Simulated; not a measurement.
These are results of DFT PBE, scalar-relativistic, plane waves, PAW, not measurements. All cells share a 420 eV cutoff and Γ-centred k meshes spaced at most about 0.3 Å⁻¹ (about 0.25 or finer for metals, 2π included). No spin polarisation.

Temperature and zero-point effects are left out.

Two forms of W2CN4 were relaxed alike.

1.

```xyz
7
Lattice="5.4098 0.0000 0.0000 0.0000 2.8778 0.0000 -2.2703 0.0000 5.7607" Properties=species:S:1:pos:R:3 pbc="T T T"
W     3.0823    0.0000    5.5917
W    -0.6556    1.4389    3.1452
C     0.4346    1.4389    4.8417
N     3.4650    0.0000    3.5507
N     1.7007    1.4389    5.3071
N    -0.1124    0.0000    1.8118
N    -0.7319    1.4389    5.5064
```

2.

```xyz
14
Lattice="0.0000 3.9708 3.9708 3.9708 0.0000 3.9708 3.9708 3.9708 0.0000" Properties=species:S:1:pos:R:3 pbc="T T T"
W     2.9781    0.9927    2.9781
W     2.9781    2.9781    0.9927
W     0.9927    2.9781    2.9781
W     0.9927    0.9927    0.9927
C     3.9708    3.9708    3.9708
C     5.9562    5.9562    5.9562
N     4.8385    4.8385    3.1031
N     4.8385    3.1031    4.8385
N     3.1031    4.8385    4.8385
N     3.1031    3.1031    3.1031
N     5.0885    6.8239    5.0885
N     5.0885    5.0885    6.8239
N     6.8239    6.8239    6.8239
N     6.8239    5.0885    5.0885
```

**Question.** Which is lower in energy, and by how much?

**Answer.** Cell 2 is lower, by 100 meV/atom. Cell 1 has space group Pm (No. 6), 12.8 Å³/atom and a gap of 0.09 eV on its mesh; cell 2 has space group Fd-3m (No. 227), 8.9 Å³/atom and no gap. The shortest distance is 1.34 Å (C–N) in cell 1 and 1.50 Å (C–N) in cell 2. The denser one is the lower, and pressure would at first widen the difference. Even the lower one lies +0.04 eV/atom against the reference forms of the elements (uncorrected), a margin that errors in the energy of the gaseous reference can exceed. In cell 1, W on its first site is surrounded by 6 N at 1.98–2.15 Å and 2 W at 2.88 Å; around C lie 2 N at 1.34–1.35 Å and 1 W at 2.02 Å; N on its first site has 3 W at 1.97–2.08 Å; 4 more sites not described. In cell 2, W is surrounded by 6 N at 2.12 Å and 6 W at 2.81 Å; around C lie 4 N at 1.50 Å; around N lie 1 C at 1.50 Å and 3 W at 2.12 Å. Both come from invented guesses.

Spin–orbit coupling, which can matter for W, is left out. Kohn–Sham gaps at this level usually fall short of measured ones. Cells relaxed within their symmetry can be saddle points.
